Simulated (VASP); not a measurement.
# HfB2 (P4_2/nmc) in VASP: further runs

One crystal, HfB2, is run at these levels: PBE; tasks: single point.

Everything below comes from runs of VASP 6.6.1. Logs are shortened: lines on timing, memory, paths and dates and some standing lists are left out, and cuts for length are marked.

### 1 The crystal as given

The structure is tetragonal, space group P4_2/nmc (No. 137). Conventional cell: a = 2.777 Å, b = 2.777 Å, c = 8.007 Å, α = 90.00°, β = 90.00°, γ = 90.00°. Hf (site symmetry -4m2) is surrounded by 4 B at 1.71 Å. B (site symmetry 2mm) has 2 Hf at 1.71 Å as nearest neighbours.

The cell was built by a generator and needn't be a form met in nature.

### 2 Single point, PBE

INCAR

```
SYSTEM = HfB2
ALGO = Fast
EDIFF = 1E-6
ENCUT = 520
GGA = PE
ISIF = 2
ISMEAR = 0
LASPH = .True.
LCHARG = .True.
LELF = .True.
LREAL = .False.
LVHAR = .True.
LWAVE = .False.
NBANDS = 25
NELM = 100
PREC = Accurate
SIGMA = 0.1
```

KPOINTS

```
k-points
0
Gamma
  6 6 2
  0 0 0
```

POSCAR

```
HfB2
1.0
    2.7765703350      0.0000000000      0.0000000000
    0.0000000000      2.7765703350      0.0000000000
    0.0000000000      0.0000000000      8.0070285066
Hf B
2 4
Direct
    0.0000000000      0.0000000000      0.0000000000
    0.5000000000      0.5000000000      0.5000000000
    0.0000000000      0.5000000000      0.1250000000
    0.0000000000      0.5000000000      0.6250000000
    0.5000000000      0.0000000000      0.3750000000
    0.5000000000      0.0000000000      0.8750000000
```

Potentials or basis: VASP PAW PBE potentials, release 64 (Hf_pv, B).

Command:

```
$ cat potpaw_PBE.64/Hf_pv/POTCAR potpaw_PBE.64/B/POTCAR > POTCAR
$ mpirun -np 1 vasp_std > vasp.out
```

OUTCAR:

```text
SYSTEM = HfB2
   EDIFF = 1E-6
   ENCUT = 520
   GGA = PE
   ISIF = 2
   ISMEAR = 0
   LASPH = .True.
   LREAL = .False.
   NELM = 100
   PREC = Accurate

 ion  position               nearest neighbor table
   1  0.000  0.000  0.000-   3 1.71   6 1.71   3 1.71   6 1.71
   2  0.500  0.500  0.500-   4 1.71   5 1.71   5 1.71   4 1.71
   3  0.000  0.500  0.125-   1 1.71   1 1.71
   4  0.000  0.500  0.625-   2 1.71   2 1.71
   5  0.500  0.000  0.375-   2 1.71   2 1.71
   6  0.500  0.000  0.875-   1 1.71   1 1.71

  LATTYP: Found a simple tetragonal cell.
 ALAT       =     2.7765703350
 C/A-ratio  =     2.8837837838

  Lattice vectors:

 A1 = (   2.7765703350,   0.0000000000,   0.0000000000)
 A2 = (   0.0000000000,   2.7765703350,   0.0000000000)
 A3 = (   0.0000000000,   0.0000000000,   8.0070285066)

Analysis of symmetry for initial positions (statically):
=====================================================================
 Subroutine PRICEL returns:
 Original cell was already a primitive cell.

 Routine SETGRP: Setting up the symmetry group for a
 simple tetragonal supercell.

 Subroutine GETGRP returns: Found 16 space group operations
 (whereof  8 operations were pure point group operations)
 out of a pool of 16 trial point group operations.

The static configuration has the point symmetry D_2d.
 The point group associated with its full space group is D_4h.

Analysis of symmetry for dynamics (positions and initial velocities):
=====================================================================
 Subroutine PRICEL returns:
 Original cell was already a primitive cell.

 Routine SETGRP: Setting up the symmetry group for a
 simple tetragonal supercell.

 Subroutine GETGRP returns: Found 16 space group operations
 (whereof  8 operations were pure point group operations)
 out of a pool of 16 trial point group operations.

The dynamic configuration has the point symmetry D_2d.
 The point group associated with its full space group is D_4h.

 Subroutine INISYM returns: Found 16 space group operations
 (whereof  8 operations are pure point group operations),
 and found     1 'primitive' translations

----------------------------------------------------------------------------------------

                                     Primitive cell

  volume of cell :      61.7289

  direct lattice vectors                    reciprocal lattice vectors
     2.776570335  0.000000000  0.000000000     0.360156553  0.000000000  0.000000000
     0.000000000  2.776570335  0.000000000     0.000000000  0.360156553  0.000000000
     0.000000000  0.000000000  8.007028507     0.000000000  0.000000000  0.124890276

  length of vectors
     2.776570335  2.776570335  8.007028507     0.360156553  0.360156553  0.124890276

  position of ions in fractional coordinates (direct lattice)
     0.000000000  0.000000000  0.000000000
     0.500000000  0.500000000  0.500000000
     0.000000000  0.500000000  0.125000000
     0.000000000  0.500000000  0.625000000
     0.500000000  0.000000000  0.375000000
     0.500000000  0.000000000  0.875000000

  ion indices of the primitive-cell ions
   primitive index   ion index
                 1           1
                 2           2
                 3           3
                 4           4
                 5           5
                 6           6

----------------------------------------------------------------------------------------

 KPOINTS: k-points

Automatic generation of k-mesh.
 Grid dimensions read from file:
 generate k-points for:    6    6    2

 Generating k-lattice:

  Cartesian coordinates                     Fractional coordinates (reciprocal lattice)
     0.060026092  0.000000000  0.000000000     0.166666667  0.000000000  0.000000000
     0.000000000  0.060026092  0.000000000     0.000000000  0.166666667  0.000000000
     0.000000000  0.000000000  0.062445138     0.000000000  0.000000000  0.500000000

  Length of vectors
     0.060026092  0.060026092  0.062445138

  Shift w.r.t. Gamma in fractional coordinates (k-lattice)
     0.000000000  0.000000000  0.000000000

 Subroutine IBZKPT returns following result:
 ===========================================

 Found     20 irreducible k-points:

 Following reciprocal coordinates:
            Coordinates               Weight
  0.000000  0.000000  0.000000      1.000000
  0.166667  0.000000  0.000000      4.000000
  0.333333  0.000000  0.000000      4.000000
  0.500000  0.000000  0.000000      2.000000
  0.166667  0.166667  0.000000      4.000000
  0.333333  0.166667  0.000000      8.000000
[... 12 lines left out ...]
  0.500000  0.333333  0.500000      4.000000
  0.500000  0.500000  0.500000      1.000000
   k-points           NKPTS =     20   k-points in BZ     NKDIM =     20   number of bands    NBANDS=     25
   number of dos      NEDOS =    301   number of ions     NIONS =      6
   total plane-waves  NPLWV =  34560
   dimension x,y,z NGX =    24 NGY =   24 NGZ =   60
   dimension x,y,z NGXF=    48 NGYF=   48 NGZF=  120
   ions per type =               2   4
   NGX,Y,Z   is equivalent  to a cutoff of  14.37, 14.37, 12.46 a.u.
   NGXF,Y,Z  is equivalent  to a cutoff of  28.74, 28.74, 24.92 a.u.
 SYSTEM =  HfB2
   PREC   = accura    normal or accurate (medium, high low for compatibility)
   ISTART =      0    job   : 0-new  1-cont  2-samecut
   ICHARG =      2    charge: 1-file 2-atom 10-const
   ISPIN  =      1    spin polarized calculation?
   LNONCOLLINEAR =      F non collinear calculations
   LSORBIT =      F    spin-orbit coupling
   LASPH  =      T    aspherical Exc in radial PAW
   ENCUT  =  520.0 eV  38.22 Ry    6.18 a.u.   5.16  5.16 14.89*2*pi/ulx,y,z
   NELM   =    100;   NELMIN=  2; NELMDL= -5     # of ELM steps
   EDIFF  = 0.1E-05   stopping-criterion for ELM
   LREAL  =      F    real-space projection
   EDIFFG = 0.1E-04   stopping-criterion for IOM
   NSW    =      0    number of steps for IOM
   IBRION =     -1    ionic relax: 0-MD 1-quasi-New 2-CG
   NFREE  =      0    steps in history (QN), initial steepest desc. (CG)
   ISIF   =      2    stress and relaxation
   ISYM   =      2    0-nonsym 1-usesym 2-fastsym
   POTIM  = 0.5000    time-step for ionic-motion
   TEBEG  =    0.0;   TEEND  =   0.0 temperature during run
   PSTRESS=    0.0 pullay stress
   NELECT =      32.0000    total number of electrons
   NUPDOWN=      -1.0000    fix difference up-down
   EMIN   =  10.00;   EMAX   =-10.00  energy-range for DOS
   EFERMI =   0.00;   METHOD = LEGACY
   ISMEAR =     0;   SIGMA  =   0.10  broadening in eV -4-tet -1-fermi 0-gaus
   EFERMI_NEDOS =   21; number of points for ismear=-14 and -15
   IALGO  =     68    algorithm
   IMIX   =      4    mixing-type and parameters
     AMIX     =   0.40;   BMIX     =  1.00
     AMIX_MAG =   1.60;   BMIX_MAG =  1.00
  volume/ion in A,a.u.               =      10.29        69.43
  Fermi-wavevector in a.u.,A,eV,Ry     =   1.315109  2.485197 23.531453  1.729513
  Thomas-Fermi vector in A             =   2.445315
   LORBIT       =      0    0 simple, 1 ext, 2 COOP (PROOUT), +10 PAW based schemes
   GGA     = PE    functional components
   LHFCALC =     F    Hartree Fock is set to
   AEXX    =    0.0000 exact exchange contribution
   IVDW    =     0    specifies the selected vdW correction
   LEPSILON=     F    determine dielectric tensor
   LRPA    =     F    only Hartree local field effects (RPA)
 non-spin polarized calculation
 RMM-DIIS sequential band-by-band and
 Gauss-broadening in eV      SIGMA  =   0.10
  energy-cutoff  :      520.00
  volume of cell :       61.73
 maximum number of plane-waves:      1685
 NGX is ok and might be reduce to    24
   NGX = 11   NGY = 11   NGZ = 29

 number of electron      32.0000001 magnetization

 Free energy of the ion-electron system (eV)
  ---------------------------------------------------
  ext. energy  EPLUGINS =         0.00000000
  ---------------------------------------------------
  free energy    TOTEN  =       -11.04127580 eV

  energy without entropy =      -11.02052053  energy(sigma->0) =      -11.03089816

 E-fermi :   5.5908     XC(G=0): -11.9600

 val. band max:        5.5673890611   @ k =   0.3333   0.3333   0.0000
 cond. band min:       5.6082662293   @ k =   0.5000   0.0000   0.0000
 fundamental gap:      0.0408771682
 Fermi energy:         5.5908239162

 k-point     1 :       0.0000    0.0000    0.0000
  band No.  band energies     occupation
      1     -23.8331      2.00000
      2     -23.7760      2.00000
      3     -23.1255      2.00000
      4     -23.1255      2.00000
      5     -23.1214      2.00000
      6     -23.1214      2.00000
[... 17 lines left out ...]
     24      12.9814      0.00000
     25      14.5647      0.00000

 k-point     2 :       0.1667    0.0000    0.0000
  band No.  band energies     occupation
      1     -23.8012      2.00000
      2     -23.7552      2.00000
      3     -23.6137      2.00000
      4     -23.6131      2.00000
      5     -23.0806      2.00000
      6     -23.0771      2.00000
[... 17 lines left out ...]
     24      13.5910      0.00000
     25      14.5976      0.00000

 k-point     3 :       0.3333    0.0000    0.0000
  band No.  band energies     occupation
      1     -24.5218      2.00000
      2     -24.5204      2.00000
      3     -23.7060      2.00000
      4     -23.6771      2.00000
      5     -22.9893      2.00000
      6     -22.9872      2.00000
[... 440 lines left out ...]
 k-point    19 :       0.5000    0.3333    0.5000
  band No.  band energies     occupation
      1     -24.7174      2.00000
      2     -24.7174      2.00000
      3     -24.2603      2.00000
      4     -24.2603      2.00000
      5     -23.5626      2.00000
      6     -23.5626      2.00000
[... 17 lines left out ...]
     24      11.0193      0.00000
     25      12.5938      0.00000

 k-point    20 :       0.5000    0.5000    0.5000
  band No.  band energies     occupation
      1     -24.6454      2.00000
      2     -24.6454      2.00000
      3     -24.6454      2.00000
      4     -24.6454      2.00000
      5     -23.5341      2.00000
      6     -23.5341      2.00000
[... 17 lines left out ...]
     24      12.3556      0.00000
     25      12.3574      0.00000

------------------------ aborting loop because EDIFF is reached ----------------------------------------

  FORCE on cell =-STRESS in cart. coord.  units (eV):
  Direction    XX          YY          ZZ          XY          YZ          ZX
  --------------------------------------------------------------------------------------
  -------------------------------------------------------------------------------------
  Total       60.5096838     60.5096838     60.0164388      0.0000000      0.0000000      0.0000000
  in kB     1570.5317946   1570.5317946   1557.7295956      0.0000000      0.0000000      0.0000000
  external PRESSURE =    1566.2643950 kB  Pullay stress =       0.0000000 kB

 VOLUME and BASIS-vectors are now :
 -----------------------------------------------------------------------------
  energy-cutoff  :      520.00
  volume of cell :       61.73
      direct lattice vectors                 reciprocal lattice vectors
     2.776570335  0.000000000  0.000000000     0.360156553  0.000000000  0.000000000
     0.000000000  2.776570335  0.000000000     0.000000000  0.360156553  0.000000000
     0.000000000  0.000000000  8.007028507     0.000000000  0.000000000  0.124890276

 POSITION                                       TOTAL-FORCE (eV/Angst)
 -----------------------------------------------------------------------------------
      0.00000      0.00000      0.00000        -0.000000      0.000000      0.000000
      1.38829      1.38829      4.00351        -0.000000     -0.000000      0.000000
      0.00000      1.38829      1.00088        -0.000000      0.000000     16.007246
      0.00000      1.38829      5.00439        -0.000000      0.000000     16.007246
      1.38829      0.00000      3.00264         0.000000      0.000000    -16.007246
      1.38829      0.00000      7.00615         0.000000      0.000000    -16.007246
 -----------------------------------------------------------------------------------
    total drift:                                0.000000      0.000000      0.000000

  FREE ENERGIE OF THE ION-ELECTRON SYSTEM (eV)
  ---------------------------------------------------
  free  energy   TOTEN  =       -11.0412758006 eV

  energy  without entropy=      -11.0205205287  energy(sigma->0) =      -11.03089816
```

Wall time 28 s (1 thread of Intel Xeon Platinum 8488C (Sapphire Rapids), shared host); peak memory 0.19 GiB.

What came out:

| Item | Value |
| --- | --- |
| Free energy | -11.0413 eV |
| Pressure | 156.6 GPa |
| Largest force | 16.007 eV/Å |
| Band gap on the k mesh | none (metal or under the smearing width) |

Forces on the atoms (eV/Å):
```
Hf    0.000   0.000   0.000
Hf    0.000   0.000   0.000
B     0.000   0.000  16.007
B     0.000   0.000  16.007
B     0.000   0.000 -16.007
B     0.000   0.000 -16.007
```

Caveat: the k mesh is coarse (spacing up to 0.39 Å⁻¹), so the values aren't converged; the pressure on the cell as given is tens of GPa; forces of over 1 eV/Å show positions far from the minimum, so gaps and moduli don't describe the material at rest. Spin-orbit coupling is left out, which matters for the levels of Hf.

[end of part 1 of 2]
